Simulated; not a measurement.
# Is this MnAl5 structure a true minimum?

It was reached by relaxing an invented guess, and it needn't be the stable form of this composition.

Theory: DFT PBE, scalar-relativistic, plane waves, PAW. Plane waves to 420 eV, a k mesh through Γ of 8×8×6 on the computed 12-atom cell and Gaussian smearing (0.10 eV); no spin polarisation.

The cell below (12 atoms, space group P2/c (No. 13)) is relaxed within its symmetry.

```
CELL_PARAMETERS angstrom
4.93681 0.00000 0.00000
0.00000 4.50836 0.00000
-0.87148 0.00000 8.36334
ATOMIC_POSITIONS crystal
Mn 0.00000 0.34399 0.25000
Mn 0.00000 0.65601 0.75000
Al 0.75996 0.16501 0.65857
Al 0.75996 0.83499 0.15857
Al 0.50000 0.30494 0.25000
Al 0.50000 0.69506 0.75000
Al 0.22914 0.33860 0.53064
Al 0.22914 0.66140 0.03064
Al 0.24004 0.83499 0.34143
Al 0.24004 0.16501 0.84143
Al 0.77086 0.66140 0.46936
Al 0.77086 0.33860 0.96936
```

For the test it was strained at random (σ = 1.5 % a component), the atoms were moved at random (σ = 0.10 Å), and all was relaxed again on a coarse 6×4×4 mesh (in the run’s order of axes) with 0.20 eV smearing, with no symmetry imposed.

Trial moments died out on the coarse mesh, so the last step has no spin; another magnetic start might hold.

Question: Does it come back?

Answer: It returns, within 1 meV/atom of the unmoved cell on that mesh and with the same symmetry when read at 0.1 Å (P-1 at 0.01 Å, so small strains and shifts remain). No instability shows in this cell; modes of other wave vectors, which need another repeat, aren't tested.

Wall-clock times with 12 atoms in the input, where recorded: PBE single point (3 runs), 1.9 to 8.5 s each; PBE cell relaxation (2 runs), 29 to 73 s each. They ran on 4 threads of Arm Neoverse V2. Launch command: `dft run input.yaml --threads 4 --pin off --max-ram 8192MiB --backend cpu --events-out ev --progress --plain --runs-dir out`. Each time covers all that its run computed. The hosts were shared, and the program was a development build.
